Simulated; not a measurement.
An input:

```yaml
crystal:
  lattice:
    - [3.6700323544, 0.0, 0.0]
    - [-1.8350161772, 3.1783412517, 0.0]
    - [0.0, 0.0, 2.3061871141]
  atoms:
    - { symbol: Fe, position: [0.0, 0.0, 0.0] }
    - { symbol: Fe, position: [0.3333333333, 0.6666666667, 0.5] }
    - { symbol: Fe, position: [0.6666666667, 0.3333333333, 0.5] }
hamiltonian:
  xc: lda
  pseudopotentials:
    kind: paw
    paw:
      Fe: "pseudopotentials/Fe.paw"
basis:
  ecutwfc: 420
  fft_grid_basis: typed
kpoints:
  mp_grid: { grid: [11, 11, 15], shift: [0, 0, 0] }
magnetization:
  spin_polarized: false
scf:
  occupations: { method: fermi_dirac, width: 0.1 }
  lower_state_search: "off"
output:
  stress: true
```

Output

```
Warning: the record states the generating functional pbe (its physics header spells it `PBE`), which answers neither for hamiltonian.xc's functional nor for the lda family's — results may be inconsistent (PPs are generated against a specific XC)
Engine: dft, aarch64-unknown-linux-gnu
Pseudopotentials: kind: paw
Pseudopotential: Fe, paw, valence charge 16, recommended cutoff 420 eV (normal) 
Functional definition: SPW92
  exchange = slater_x
  correlation = pw_c
Crystal: 3 atoms, lattice volume = 26.901 Å³
Basis set: ecut = 420 eV, 511 PW (Γ)
Bands: 29, of which v1, the nominal top of the filled ones, is band 24 counted from 1 (23 counted from 0)
Symmetry: 24 space group operations
Space group: P6/mmm (ITA 191), of the structure as read, at distance tolerance 3.0e-5 Å
k-points: 128 of 1815
Non-local potential: Fe, projectors of the file, l = 0: 3, l = 1: 2, l = 2: 3, l = 3: 1
PAW form: soft (Blöchl's): semilocal exchange-correlation on the pseudo side does not see the compensation charge
PAW frozen core: Fe, regenerated for the run's functional, and the local potential with it (the file was generated under x = pbe(κ = 0.804, μ = 0.2195149727645171), c = pbe(β = 0.06672455060314922))
PAW one-centre angular grid: Fe, 590 points (default); XC on 64 Gauss nodes
Initial density: superposition of atomic densities (neutral atoms: chi_scale 0, normalization atom), corrected by the library's trained network
Initial wavefunctions: pseudopotential atomic-orbital guess
Functional: x = slater, c = lda
SCF iter   1: F=—  HF=-13259.638348 eV  |F-HF|=—  |Δ(HF+E_count)|=         —  Δρ=6.30e-2  dr2=1.03e0  ethr=1.77e-3  ⟨swp⟩=4.9  Hψ=12413  notcnv=0
SCF iter   2: F=—  HF=-13259.602364 eV  |F-HF|=—  |Δ(HF+E_count)|=   3.60e-2  Δρ=4.12e-2  dr2=5.09e-1  ethr=1.77e-3  ⟨swp⟩=2.0  Hψ=5021  notcnv=0
SCF iter   3: F=—  HF=-13259.584425 eV  |F-HF|=—  |Δ(HF+E_count)|=   1.79e-2  Δρ=1.19e-2  dr2=3.07e-2  ethr=1.06e-3  ⟨swp⟩=5.4  Hψ=19605  notcnv=0  defer=111
automatic band count: the SCF goes on with 34 bands, as 29 were too few: the levels above may hold too much charge
SCF iter   4: F=—  HF=-13259.580858 eV  |F-HF|=—  |Δ(HF+E_count)|=   3.57e-3  Δρ=1.60e-3  dr2=3.80e-4  ethr=6.39e-5  ⟨swp⟩=2.5  Hψ=7379  notcnv=0  defer=133
SCF iter   5: F=—  HF=-13259.581010 eV  |F-HF|=—  |Δ(HF+E_count)|=   1.52e-4  Δρ=4.34e-4  dr2=1.09e-5  ethr=7.91e-7  ⟨swp⟩=2.2  Hψ=7137  notcnv=0  defer=133
SCF iter   6: F=—  HF=-13259.581034 eV  |F-HF|=—  |Δ(HF+E_count)|=   2.37e-5  Δρ=8.00e-5  dr2=6.40e-7  ethr=2.27e-8  ⟨swp⟩=2.1  Hψ=7347  notcnv=0  defer=133
SCF iter   7: F=—  HF=-13259.581034 eV  |F-HF|=—  |Δ(HF+E_count)|=   3.16e-7  Δρ=2.86e-5  dr2=1.63e-7  ethr=2.08e-10  ⟨swp⟩=5.2  Hψ=16809  notcnv=0
SCF iter   8: F=-13259.581034 eV  HF=-13259.581034 eV  |F-HF|=2.29e-10  |Δ(HF+E_count)|=   1.31e-8  Δρ=1.76e-6  dr2=3.46e-10  ethr=2.08e-10  ⟨swp⟩=4.0  Hψ=13225  notcnv=0
SCF 1 converged in 8 iterations: F = -13259.581034 eV  dr2 = 3.46e-10
SCF converged after 8 iterations
Free energy (F): -13259.581034 eV
Harris-Foulkes:  -13259.581034 eV  (|F-HF|=2.29e-10)
Internal energy: -13259.436773 eV  (E = F + TS)
E sigma→0 (E₀):  -13259.508903 eV
Entropy (-TS):   -0.144261 eV (-48.087 meV/atom)
Fermi energy:    24.278801 eV
--- Per-component energies (eV) ---
  E_band       = -385.566970
  E_kinetic    = 1084.383294
  E_local      = -5340.230966  (includes V_loc(G=0)·N_el)
  E_nonlocal   = 653.011868
  E_hartree    = 2286.933688
  E_xc         = -361.926364
  E_vxc        = -468.589194  (∫ρ·V_xc dr)
  E_paw        = -3911.289849  (= ΣΔE_a)
  E_vpaw       = -888.013277  (= ΣTr[D̂ρ^β])
  E_aug_tail   = 0.002666  (compensation charges beyond the density's cutoff)
  E_ewald      = -7671.525718
  E_core_change = 1.204607  (= ΣΔE_core)
  E_smearing   = -0.144261  (= −TS)
  E_closure    = 0.000000  (closes the sum)
  Σ components = -13259.581034   (vs F -13259.581034, Δ=0.00e0)
--- Stress (GPa, compression-positive) ---
       34.574050      -0.000000       0.000000
       -0.000000      34.574050       0.000000
        0.000000       0.000000      30.820926
  P = ⅓ Tr σ = 33.3230 GPa (333.230 kbar)
```

The run behind this (3 atoms in its input) took 3.8 s of wall time on 2 threads of Arm Neoverse V1. The host was shared with other jobs. The program was a development build.
